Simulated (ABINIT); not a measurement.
# CuO (P1) in ABINIT: convergence with smearing width

Aim: find how far smearing width must go before the results for CuO settle, at PBEsol. This setting moves, with any that are tied to it; all else stays.

Everything below comes from runs of ABINIT 10.8.3 (patched build). Logs are shortened: lines on timing, memory, paths and dates and some standing lists are left out, and cuts for length are marked. The log counts tension as positive stress, the text compression.

**1. The cell of the first run**

The typed cell holds 4 atoms: a = 3.288 Å, b = 3.288 Å, c = 5.385 Å, α = 90.00°, β = 90.00°, γ = 120.00°.

The cell comes from a database or a generator and needn't be the stable form of this composition.

The cell isn't the ideal one: atoms moved at random, drawn with an rms of 0.05 Å.

**2. With smearing width 0.272 eV**

run.abi

```
# Pseudopotentials
pp_dirpath "./"
pseudos "Cu.GGA_PBE-JTH.xml, O.GGA_PBE-JTH.xml"

# Structure
acell 3.28802443 3.2880244235 5.38502486 Angstrom
rprim
     1.0000000000     0.0000000000     0.0000000000
    -0.4999999995     0.8660254041     0.0000000000
     0.0000000000     0.0000000000     1.0000000000
ntypat 2
znucl 29 8
natom 4
typat 1 1 2 2
xred
     0.6793560000     0.3419800000     0.0002900000
     0.3208880000     0.6606060000     0.4945060000
     0.6583240000     0.3454520000     0.6295720000
     0.3480200000     0.6737310000     0.1319860000
chkprim 0
chksymtnons 0
tolsym 1.0e-6

# Plane-wave basis
ecut 26.0
pawecutdg 48.0
pawxcdev 0

# k points
kptopt 1
ngkpt 6 6 4
nshiftk 1
shiftk 0.0 0.0 0.0

# Exchange and correlation
ixc -116133

# Bands and occupations
nband 30
occopt 6
tsmear 0.272 eV

# SCF cycle
nstep 100
tolvrs 1.0e-9

# Output
iomode 3
prtwf 0
prtden 0
prteig 0
prtebands 0
enunit 2
```

Potentials or basis: JTH PAW PBE v2.0.

The run is started by

```bash
$ mpirun --bind-to none -np 4 abinit run.abi > log 2>&1
```

Run time: 80 s. Hardware: 4 MPI ranks of Arm Neoverse V1, shared host; peak memory 0.48 GiB.

Results (log left out):

| Property | Result |
| --- | --- |
| Free energy | -11640.7631 eV |
| Pressure | -15.2 GPa |
| Largest force | 0.189 eV/Å |
| Band gap on the k mesh | none (metal or under the smearing width) |
| Valence electrons inside the program's atomic spheres | Cu 17.22, 17.23; O 4.43, 4.45 |

**3. With smearing width 0.2 eV**

Changes to run.abi since step 2:

```diff
@@ -40,3 +40,3 @@
 occopt 6
-tsmear 0.272 eV
+tsmear 0.2 eV
```

Potentials or basis: JTH PAW PBE v2.0.

The run is started by

```bash
$ mpirun --bind-to none -np 4 abinit run.abi > log 2>&1
```

Wall time 89 s (4 MPI ranks of Arm Neoverse V1, shared host); peak memory 0.48 GiB.

Results (log left out):

* Free energy: -11640.7617 eV
* Pressure: -15.2 GPa
* Largest force: 0.176 eV/Å
* Band gap on the k mesh: none (metal or under the smearing width)
* Valence electrons inside the program's atomic spheres: Cu 17.22, 17.23; O 4.43, 4.45

**4. With smearing width 0.136 eV**

Changes to run.abi since step 3:

```diff
@@ -40,3 +40,3 @@
 occopt 6
-tsmear 0.2 eV
+tsmear 0.136 eV
```

The run is started by

```bash
$ mpirun --bind-to none -np 4 abinit run.abi > log 2>&1
```

Run time: 88 s. Hardware: 4 MPI ranks of Arm Neoverse V1, shared host; peak memory 0.48 GiB.

It converged, with:

- Free energy: -11640.7627 eV
- Pressure: -15.2 GPa
- Largest force: 0.184 eV/Å
- Band gap on the k mesh: none (metal or under the smearing width)
- Valence electrons inside the program's atomic spheres: Cu 17.22, 17.23; O 4.43, 4.45

**5. With smearing width 0.1 eV**

Changes to run.abi since step 4:

```diff
@@ -40,3 +40,3 @@
 occopt 6
-tsmear 0.136 eV
+tsmear 0.1 eV
```

The run is started by

```bash
$ mpirun --bind-to none -np 4 abinit run.abi > log 2>&1
```

Run time: 88 s. Hardware: 4 MPI ranks of Arm Neoverse V1, shared host; peak memory 0.48 GiB.

It converged, with:

```yaml
Free_energy: -11640.7641 eV
Pressure: -15.2 GPa
Largest_force: 0.190 eV/Å
Band_gap_on_the_k_mesh: none (metal or under the smearing width)
Valence_electrons_inside_the_program's_atomic_spheres: Cu 17.22, 17.23; O 4.43, 4.45
```

**6. With smearing width 0.05 eV**

Changes to run.abi since step 5:

```diff
@@ -40,3 +40,3 @@
 occopt 6
-tsmear 0.1 eV
+tsmear 0.05 eV
```

Potentials or basis: JTH PAW PBE v2.0.

The run is started by

```bash
$ mpirun --bind-to none -np 4 abinit run.abi > log 2>&1
```

Wall time 90 s (4 MPI ranks of Arm Neoverse V1, shared host); peak memory 0.48 GiB.

The run converged. Its results:

```yaml
Free_energy: -11640.7649 eV
Pressure: -15.2 GPa
Largest_force: 0.202 eV/Å
Band_gap_on_the_k_mesh: none (metal or under the smearing width)
Valence_electrons_inside_the_program's_atomic_spheres: Cu 17.22, 17.23; O 4.43, 4.45
```

**7. With smearing width 0.025 eV**

Changes to run.abi since step 6:

```diff
@@ -40,3 +40,3 @@
 occopt 6
-tsmear 0.05 eV
+tsmear 0.025 eV
```

The run is started by

```bash
$ mpirun --bind-to none -np 4 abinit run.abi > log 2>&1
```

It took 80 s on 4 MPI ranks of Arm Neoverse V1, shared host; peak memory 0.48 GiB.

The run converged. Its results:

- Free energy: -11640.7648 eV
- Pressure: -15.3 GPa
- Largest force: 0.207 eV/Å
- Band gap on the k mesh: none (metal or under the smearing width)
- Valence electrons inside the program's atomic spheres: Cu 17.22, 17.23; O 4.43, 4.45

**8. With smearing width 0.01 eV**

Changes to run.abi since step 7:

```diff
@@ -40,3 +40,3 @@
 occopt 6
-tsmear 0.025 eV
+tsmear 0.01 eV
```

Potentials or basis: JTH PAW PBE v2.0.

The run is started by

```bash
$ mpirun --bind-to none -np 4 abinit run.abi > log 2>&1
```

run.abo:

```text
.Version 10.8.3 of ABINIT
 Symmetries : space group P1 (#  1); Bravais aP (primitive triclinic)
================================================================================
 Values of the parameters that define the memory need of the present run
     intxc =       0    ionmov =       0      iscf =      17    lmnmax =      18
     lnmax =       6     mgfft =      48  mpssoang =       3    mqgrid =    3174
     natom =       4  nloc_mem =       2    nspden =       1   nspinor =       1
    nsppol =       1      nsym =       1    n1xccc =       1    ntypat =       2
    occopt =       6   xclevel =       2
       mpw =        2190          nfft =       43200          nkpt =          76
Pmy_natom=         1
 PAW method is used; the additional fine FFT grid is defined by:
   mgfftf=        64    nfftf =    102400
================================================================================
================================================================================

--------------------------------------------------------------------------------
------------- Echo of variables that govern the present computation ------------
--------------------------------------------------------------------------------
 -outvars: echo values of preprocessed input variables --------
            acell      6.2134656680E+00  6.2134656557E+00  1.0176222167E+01 Bohr
              amu      6.35460000E+01  1.59994000E+01
          chkprim           0
      chksymtnons           0
             ecut      2.60000000E+01 Hartree
           enunit           2
                       outvar_i_n : Printing only first  50 k-points.
              ixc     -116133
                       outvar_i_n : Printing only first  50 k-points.
         kptrlatt        6    0    0      0    6    0      0    0    4
          kptrlen      3.72807939E+01
            natom           4
            nband          30
            ngfft          30      30      48
          ngfftdg          40      40      64
             nkpt          76
            nstep         100
             nsym           1
           ntypat           2
                       prtocc : prtvol=0, do not print more k-points.
           occopt           6
        pawecutdg      4.80000000E+01 Hartree
         pawxcdev           0
           prtden           0
        prtebands           0
           prteig           0
            prtwf           0
            rprim      1.0000000000E+00  0.0000000000E+00  0.0000000000E+00
                      -4.9999999950E-01  8.6602540410E-01  0.0000000000E+00
                       0.0000000000E+00  0.0000000000E+00  1.0000000000E+00
          spgroup           1
           tolsym      1.00000000E-06
           tolvrs      1.00000000E-09
           tsmear      3.67493222E-04 Hartree
            typat      1  1  2  2
           useylm           1
                       outvars : Printing only first  50 k-points.
           xangst      1.6715198291E+00  9.7379238632E-01  1.5616572094E-03
                      -3.0956746775E-02  1.8810839615E+00  2.6629271034E+00
                       1.5966580888E+00  9.8367895035E-01  3.3902608712E+00
                       3.6676271802E-02  1.9184575654E+00  7.1074789117E-01
            xcart      3.1587146909E+00  1.8402009136E+00  2.9511044283E-03
[... 183 lines left out ...]
  -0.56429   -0.54268   -0.09697   -0.05852   -0.05336   -0.05028   -0.04280   -0.03959
   0.03484    0.03544    0.04357    0.04466    0.04537    0.10282    0.10493    0.12954
   0.13256    0.13393    0.13899    0.31053    0.38715    0.59161
      occupation numbers for kpt#   1
   2.00000    2.00000    2.00000    2.00000    2.00000    2.00000    2.00000    2.00000
   2.00000    2.00000    2.00000    2.00000    2.00000    2.00000    2.00000    2.00000
   2.00000    2.00000    2.00000    2.00000    2.00000    2.00000    2.00000    0.00000
   0.00000    0.00000    0.00000    0.00000    0.00000    0.00000
 prteigrs : prtvol=0 or 1, do not print more k-points.

 Fermi (or HOMO) energy (eV) =   2.91801   Average Vxc (eV)= -10.45543
 Eigenvalues (   eV  ) for nkpt=  76  k points:
 kpt#   1, nband= 30, wtk=  0.00694, kpt=  0.0000  0.0000  0.0000 (reduced coord)
-108.73364 -108.69845  -66.30841  -66.26580  -66.24429  -66.22388  -66.20192  -66.19681
 -15.35520  -14.76710   -2.63877   -1.59238   -1.45212   -1.36812   -1.16456   -1.07737
   0.94810    0.96450    1.18547    1.21514    1.23446    2.79791    2.85526    3.52490
   3.60715    3.64448    3.78220    8.44988   10.53498   16.09855
 prteigrs : prtvol=0 or 1, do not print more k-points.

--- !EnergyTerms
iteration_state     : {dtset: 1, }
comment             : Components of total free energy in Hartree
kinetic             :  3.65179574896770E+01
hartree             :  1.18561879992868E+02
xc                  : -1.10344500877569E+01
Ewald energy        : -2.27494747870211E+02
psp_core            :  1.22864770265987E+01
local_psp           : -2.94745815628577E+02
PAW spherical_terms : -6.18815175081777E+01
internal            : -4.27790216585579E+02
'-kT*entropy'       : -1.94210593770741E-06
total_energy        : -4.27790218527685E+02
total_energy_eV     : -1.16407648686095E+04
...

--- !EnergyTermsDC
iteration_state     : {dtset: 1, }
comment             : '"Double-counting" decomposition of free energy'
band_energy         : -4.69844657789050E+01
Ewald energy        : -2.27494747870211E+02
psp_core            :  1.22864770265987E+01
xc_dc               : -1.15240699102308E+02
PAW spherical_terms : -5.03567795399976E+01
internal            : -4.27790215264823E+02
'-kT*entropy'       : -1.94210593770741E-06
total_energy_dc     : -4.27790217206929E+02
total_energy_dc_eV  : -1.16407648326699E+04
...

--- !EnergyTermsWithPAWCore
iteration_state     : {dtset: 1, }
comment             : 'Components of total free energy, including PAW core contributions'
Total energy        : -3.45723034405837E+03
Total energy DC     : -3.45723034273761E+03
Total energy (eV)   : -9.40760302334981E+04
Total energy DC (eV): -9.40760301975585E+04
...

 Cartesian components of stress tensor (hartree/bohr^3)
  sigma(1 1)=  5.32804802E-04  sigma(3 2)=  1.08237245E-06
  sigma(2 2)=  5.36891102E-04  sigma(3 1)=  1.53354917E-06
  sigma(3 3)=  4.87263903E-04  sigma(2 1)=  1.75877815E-05

-Cartesian components of stress tensor (GPa)         [Pressure= -1.5269E+01 GPa]
- sigma(1 1)=  1.56756585E+01  sigma(3 2)=  3.18444969E-02
- sigma(2 2)=  1.57958816E+01  sigma(3 1)=  4.51185744E-02
- sigma(3 3)=  1.43357990E+01  sigma(2 1)=  5.17450395E-01

== END DATASET(S) ==============================================================
================================================================================

 -outvars: echo values of variables after computation  --------
            acell      6.2134656680E+00  6.2134656557E+00  1.0176222167E+01 Bohr
           etotal     -4.2779021721E+02
            fcart     -1.5780459931E-05  1.6836137492E-04 -2.2568835822E-03
                      -5.1823608201E-04  1.5675772683E-03  3.5601170619E-03
                       2.3279970264E-03 -1.8120365445E-03  1.2521646001E-03
                      -1.7939804845E-03  7.6097901263E-05 -2.5553980798E-03
            rprim      1.0000000000E+00  0.0000000000E+00  0.0000000000E+00
                      -4.9999999950E-01  8.6602540410E-01  0.0000000000E+00
                       0.0000000000E+00  0.0000000000E+00  1.0000000000E+00
           strten      5.3280480231E-04  5.3689110233E-04  4.8726390337E-04
                       1.0823724505E-06  1.5335491728E-06  1.7587781455E-05
           xangst      1.6715198291E+00  9.7379238632E-01  1.5616572094E-03
                      -3.0956746775E-02  1.8810839615E+00  2.6629271034E+00
                       1.5966580888E+00  9.8367895035E-01  3.3902608712E+00
                       3.6676271802E-02  1.9184575654E+00  7.1074789117E-01
             xred      6.7935600000E-01  3.4198000000E-01  2.9000000000E-04
                       3.2088800000E-01  6.6060600000E-01  4.9450600000E-01
                       6.5832400000E-01  3.4545200000E-01  6.2957200000E-01
                       3.4802000000E-01  6.7373100000E-01  1.3198600000E-01
 Calculation completed.
```

It took 90 s on 4 MPI ranks of Arm Neoverse V1, shared host; peak memory 0.48 GiB.

Results:

```yaml
Free_energy: -11640.7648 eV
Pressure: -15.3 GPa
Largest_force: 0.202 eV/Å
Band_gap_on_the_k_mesh: none (metal or under the smearing width)
Valence_electrons_inside_the_program's_atomic_spheres: Cu 17.22, 17.23; O 4.43, 4.45
```

**9. Result**

```
smearing width  energy less the tightest run (meV/atom)  pressure (GPa)  largest force (eV/Å)  SCF cycles  CPU time (s)
      0.272 eV                                     0.43          -15.20                 0.189          21           320
        0.2 eV                                     0.79          -15.22                 0.176          24           350
      0.136 eV                                     0.55          -15.23                 0.184          24           350
        0.1 eV                                     0.19          -15.23                 0.190          24           350
       0.05 eV                                    -0.01          -15.25                 0.202          24           360
      0.025 eV                                     0.00          -15.26                 0.207          21           320
       0.01 eV                                     0.00          -15.27                 0.202          24           360
```

Against the tightest run, the energy stays within 1 meV/atom from 0.272 eV on; the pressure stays within 0.1 GPa from 0.272 eV on. Not settled before the last step: the largest force (to 0.005 eV/Å). Narrower smearing needs a denser k mesh, so at a fixed mesh the narrowest width isn't the most accurate. The tightest run that finished is the yardstick and may itself not be fully converged.

Caveats: all runs use coarse meshes; the PAW data sets were made with another functional, which shifts forces and pressure a little; the run has no spin polarisation; semilocal functionals often make such compounds metallic where correlation or magnetic order opens a gap, which also shifts bond lengths.
